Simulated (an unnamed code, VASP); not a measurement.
## Cr: VASP beside the unnamed code

File POSCAR:

```
Cr
1.0
   -1.4149597590      1.4149597590      1.4149597590
    1.4149597590     -1.4149597590      1.4149597590
    1.4149597590      1.4149597590     -1.4149597590
Cr
1
Direct
    0.0000000000      0.0000000000      0.0000000000
```

INCAR.step1

```
SYSTEM = Cr
PREC = Accurate
ENCUT = 520
ISMEAR = 0
SIGMA = 0.3
LREAL = .FALSE.
LASPH = .TRUE.
NELM = 60
NBANDS = 12
GGA = PE
ALGO = Normal
EDIFF = 1E-4
LWAVE = .TRUE.
LCHARG = .FALSE.
```

Contents of INCAR.step2:

```
SYSTEM = Cr
PREC = Accurate
ENCUT = 520
EDIFF = 1E-6
ISMEAR = 0
SIGMA = 0.3
LREAL = .FALSE.
LASPH = .TRUE.
NELM = 60
ALGO = Normal
ISIF = 2
LWAVE = .FALSE.
LCHARG = .FALSE.
METAGGA = R2SCAN
LMIXTAU = .TRUE.
NBANDS = 12
ISTART = 1
```

Contents of KPOINTS:

```
regular mesh
0
G
  15 15 15
  0 0 0
```

Input for the unnamed code:

```yaml
crystal:
  lattice:
    - [-1.414959759, 1.414959759, 1.414959759]
    - [1.414959759, -1.414959759, 1.414959759]
    - [1.414959759, 1.414959759, -1.414959759]
  atoms:
    - { symbol: Cr, position: [0.0, 0.0, 0.0] }
hamiltonian:
  xc: r2scan
  pseudopotentials:
    kind: paw
    paw:
      Cr: "pseudopotentials/Cr.paw"
basis:
  ecutwfc: 500
  fft_grid_basis: typed
kpoints:
  mp_grid: { grid: [15, 15, 15], shift: [0, 0, 0] }
magnetization:
  spin_polarized: false
scf:
  occupations: { method: gaussian, width: 0.3 }
  lower_state_search: "off"
output:
  stress: true
  write_density: true
  write_potential: true
  elf: true
  volumetric_format: npy
```

Alike in both runs: task single point; functional r2SCAN; k mesh 15 × 15 × 15; occupations gaussian, width 0.3 eV; no spin polarisation.

```csv
,VASP,unnamed code
version,VASP 6.6.1,unnamed code
potentials or method,"VASP PAW PBE potentials, release 64 (Cr_pv)","plane waves (500 eV) with PAW, scalar-relativistic"
plane-wave cutoff (eV),520,500
valence electrons in the cell,12,14
```

VASP gave:

```
pressure (GPa) : 0.7
```

Q: What did the unnamed code give for the same quantities?

A: Pressure (GPa): 0.0.

With one functional, cell and mesh, what is left measures potentials, basis and numerics. The two sets of potentials don't hold the same shells in valence.

Caveats: the PAW data sets were made with another functional, which shifts forces and pressure a little (VASP); the run has no spin polarisation. Spin polarisation is off, so any magnetic state and its effect on volume and gap are missing.

Time and hardware:

|  | VASP | unnamed code |
| --- | --- | --- |
| wall time | not given | 1.7 s |
| run on | 1 core | 2 threads |
| processor | Intel Xeon 6975P-C | Arm Neoverse V1 |
| launch command | `mpirun -np 1 vasp_std > vasp.out` | `dft run input.yaml --threads 2 --pin off --max-ram 5120MiB --backend cpu --events-out ev --progress --plain --runs-dir out` |

Each time is that of a single run on a shared host, so it is rough. A time includes anything else that the run computed. The unnamed code was a development build.
